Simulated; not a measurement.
An input:

```yaml
crystal:
  lattice:
    - [3.1292208991, 0.0, 0.0]
    - [-1.5646104496, 2.7099847927, 0.0]
    - [0.0, 0.0, 10.2145950965]
  atoms:
    - { symbol: Ga, position: [0.0, 1.0, 1.0] }
    - { symbol: Ga, position: [0.0, 1.0, 0.5] }
    - { symbol: Ga, position: [0.3333333333, 0.6666666667, 0.25] }
    - { symbol: Ga, position: [0.6666666667, 0.3333333333, 0.75] }
hamiltonian:
  xc: blyp
  pseudopotentials:
    kind: paw
    paw:
      Ga: "pseudopotentials/Ga.paw"
basis:
  ecutwfc: 420
  fft_grid_basis: typed
kpoints:
  mp_grid: { grid: [15, 15, 4], shift: [0, 0, 0] }
magnetization:
  spin_polarized: false
scf:
  occupations: { method: fermi_dirac, width: 0.1 }
```

Terminal output

```
Engine: dft, aarch64-unknown-linux-gnu
Pseudopotentials: kind: paw
Pseudopotential: Ga, paw, valence charge 13, recommended cutoff 420 eV (normal) 
Functional definition: BLYP
  parameter beta = 0.0042
  parameter a = 0.04918
  parameter b = 0.132
  parameter c = 0.2533
  parameter d = 0.349
  exchange = b88_x(beta = beta)
  correlation = lyp_c(a = a, b = b, c = c, d = d)
Crystal: 4 atoms, lattice volume = 86.621 Å³
Basis set: ecut = 420 eV, 1667 PW (Γ), exchange–correlation on 48×48×144 points (8 copies of the dense FFT grid, shifted against one another)
Bands: 30, of which v1, the nominal top of the filled ones, is band 26 counted from 1 (25 counted from 0)
Symmetry: 24 space group operations
Space group: P63/mmc (ITA 194), of the structure as read, at distance tolerance 4.4e-5 Å
k-points: 81 of 900
Non-local potential: Ga, projectors of the file, l = 0: 2, l = 1: 2, l = 2: 3, l = 3: 1
PAW form: soft (Blöchl's): semilocal exchange-correlation on the pseudo side does not see the compensation charge
PAW frozen core: Ga, regenerated for the run's functional, and the local potential with it (the file was generated under x = pbe(κ = 0.804, μ = 0.2195149727645171), c = pbe(β = 0.06672455060314922))
PAW one-centre angular grid: Ga, 590 points (default); XC on 64 Gauss nodes
Initial density: superposition of atomic densities (neutral atoms: chi_scale 0, normalization atom), corrected by the library's trained network
Initial wavefunctions: pseudopotential atomic-orbital guess
Functional: x = b88, c = lyp
SCF iter   1: F=—  HF=-15171.119287 eV  |F-HF|=—  |Δ(HF+E_count)|=         —  Δρ=7.43e-3  dr2=3.05e-2  ethr=1.77e-3  ⟨swp⟩=5.5  Hψ=18572  notcnv=0  defer=16
automatic band count: the SCF goes on with 34 bands, as 30 were too few: the levels above may hold too much charge
SCF iter   2: F=—  HF=-15171.114384 eV  |F-HF|=—  |Δ(HF+E_count)|=   4.90e-3  Δρ=4.52e-3  dr2=1.43e-2  ethr=5.87e-5  ⟨swp⟩=1.0  Hψ=3404  notcnv=0  defer=22
SCF iter   3: F=—  HF=-15171.113460 eV  |F-HF|=—  |Δ(HF+E_count)|=   9.24e-4  Δρ=7.21e-4  dr2=4.54e-4  ethr=2.74e-5  ⟨swp⟩=2.6  Hψ=3982  notcnv=0  defer=22
SCF iter   4: F=—  HF=-15171.113377 eV  |F-HF|=—  |Δ(HF+E_count)|=   8.30e-5  Δρ=5.22e-4  dr2=1.58e-4  ethr=8.73e-7  ⟨swp⟩=2.0  Hψ=4735  notcnv=0  defer=22
SCF iter   5: F=—  HF=-15171.113416 eV  |F-HF|=—  |Δ(HF+E_count)|=   3.83e-5  Δρ=1.45e-4  dr2=1.31e-5  ethr=3.03e-7  ⟨swp⟩=2.0  Hψ=4786  notcnv=0  defer=22
SCF iter   6: F=—  HF=-15171.113419 eV  |F-HF|=—  |Δ(HF+E_count)|=   3.18e-6  Δρ=4.98e-5  dr2=2.29e-6  ethr=2.51e-8  ⟨swp⟩=2.0  Hψ=4782  notcnv=0  defer=22
SCF iter   7: F=—  HF=-15171.113421 eV  |F-HF|=—  |Δ(HF+E_count)|=   2.45e-6  Δρ=1.95e-5  dr2=2.43e-7  ethr=4.41e-9  ⟨swp⟩=2.4  Hψ=4756  notcnv=0  defer=22
SCF iter   8: F=—  HF=-15171.113421 eV  |F-HF|=—  |Δ(HF+E_count)|=   5.14e-8  Δρ=9.21e-6  dr2=4.82e-8  ethr=1.92e-10  ⟨swp⟩=3.0  Hψ=6980  notcnv=0
SCF iter   9: F=-15171.113421 eV  HF=-15171.113421 eV  |F-HF|=1.32e-9  |Δ(HF+E_count)|=   1.66e-8  Δρ=2.71e-6  dr2=4.62e-9  ethr=9.26e-11  ⟨swp⟩=3.0  Hψ=6702  notcnv=0
SCF 1 converged in 9 iterations: F = -15171.113421 eV  dr2 = 4.62e-9
SCF converged after 9 iterations
Free energy (F): -15171.113421 eV
Harris-Foulkes:  -15171.113421 eV  (|F-HF|=1.32e-9)
Internal energy: -15171.055307 eV  (E = F + TS)
E sigma→0 (E₀):  -15171.084364 eV
Entropy (-TS):   -0.058114 eV (-14.528 meV/atom)
Fermi energy:    8.411701 eV
--- Per-component energies (eV) ---
  E_band       = -206.928839
  E_kinetic    = 456.896471
  E_local      = -7498.915780  (includes V_loc(G=0)·N_el)
  E_nonlocal   = 1665.459530
  E_hartree    = 3500.935791
  E_xc         = -273.049479
  E_vxc        = -225.223106  (∫ρ·V_xc dr)
  E_paw        = -7979.185628  (= ΣΔE_a)
  E_vpaw       = -1607.013279  (= ΣTr[D̂ρ^β])
  E_aug_tail   = -0.000482  (compensation charges beyond the density's cutoff)
  E_ewald      = -5043.260276
  E_core_change = 0.064545  (= ΣΔE_core)
  E_smearing   = -0.058114  (= −TS)
  E_closure    = 0.000000  (closes the sum)
  Σ components = -15171.113421   (vs F -15171.113421, Δ=0.00e0)
```

The run behind this (4 atoms in its input) took 6.3 s of wall time on 2 threads (processor not recorded). The program was a development build.
